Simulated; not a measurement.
Structure: an ordered 6-atom cell of Al2InN3 on the zincblende lattice (Imm2), at its r2SCAN minimum. It is orthorhombic, Imm2 (No. 44); a = 3.212 Å, b = 9.715 Å, c = 4.579 Å in the conventional setting, 11.91 Å³ an atom. Al is surrounded by 4 N at 1.88–1.92 Å; N is surrounded by 3 Al at 1.89–1.92 Å and 1 In at 2.17 Å; In is surrounded by 4 N at 2.13–2.17 Å; N is surrounded by 2 Al at 1.88 Å and 2 In at 2.13 Å.

4 runs of a PAW code on this cell differ in the functional (and in the settings that go with it). Levels are in eV from each run's valence top; v1 is the last filled band, c1 the first empty one.

Run A, mean stress 0.0 GPa (compression positive):

| point | v4 | v3 | v2 | v1 | c1 | c2 |
| --- | --- | --- | --- | --- | --- | --- |
| Γ | -1.40 | -0.52 | -0.40 | -0.07 | 2.19 | 5.69 |
| X | -1.98 | -1.23 | -0.94 | 0.00 | 3.48 | 4.94 |
| F₀ | -2.26 | -2.09 | -1.66 | -1.19 | 3.67 | 4.69 |

Run B, mean stress +4.4 GPa (compression positive):

| point | v4 | v3 | v2 | v1 | c1 | c2 |
| --- | --- | --- | --- | --- | --- | --- |
| Γ | -1.34 | -0.49 | -0.37 | -0.06 | 1.77 | 5.09 |
| X | -1.95 | -1.21 | -0.88 | 0.00 | 3.03 | 4.43 |
| F₀ | -2.18 | -2.03 | -1.62 | -1.17 | 3.21 | 4.15 |

Run C, mean stress -1.1 GPa (compression positive):

| point | v4 | v3 | v2 | v1 | c1 | c2 |
| --- | --- | --- | --- | --- | --- | --- |
| Γ | -1.49 | -0.53 | -0.41 | -0.07 | 3.62 | 7.09 |
| X | -2.08 | -1.27 | -1.00 | 0.00 | 4.89 | 6.52 |
| F₀ | -2.43 | -2.20 | -1.72 | -1.23 | 5.05 | 6.06 |

Run D, mean stress -1.0 GPa (compression positive):

| point | v4 | v3 | v2 | v1 | c1 | c2 |
| --- | --- | --- | --- | --- | --- | --- |
| Γ | -1.48 | -0.54 | -0.42 | -0.07 | 2.92 | 6.34 |
| X | -2.07 | -1.27 | -0.99 | 0.00 | 4.16 | 5.76 |
| F₀ | -2.42 | -2.19 | -1.72 | -1.22 | 4.32 | 5.32 |

Q: Match the runs to PBE, r2SCAN, HSE06, PBE0.

A: A is r2SCAN, B is PBE, C is PBE0, D is HSE06. In order of the gap: PBE 1.77, r2SCAN 2.19, HSE06 2.92, PBE0 3.62 eV. The stress vanishes for r2SCAN, which relaxed the cell.

No spin polarisation. The prototype was imposed, so other structures may be more stable.

No spin-orbit coupling is included; it can move band edges with weight on the heavy atoms by tenths of an eV.

The program warns that its thresholds are loose for a hybrid's stress.

Wall times with 6 atoms in the input: PBE band structure, 14 s on 2 threads; r2SCAN single point, 26 s on 2 threads; r2SCAN relaxation, 65 s on 2 threads; PBE relaxation, 86 s on 2 threads; PBE0 single point, 2.1 min on one NVIDIA H100 GPU, with 2 threads; HSE06 single point, 3.6 min on one NVIDIA H100 GPU, with 2 threads. They ran on 2 threads of AMD EPYC 7R13 (Zen 3), plus one NVIDIA H100 GPU for 2 of the runs. This isn't a like-for-like benchmark. The hosts were shared, and the program was a development build.
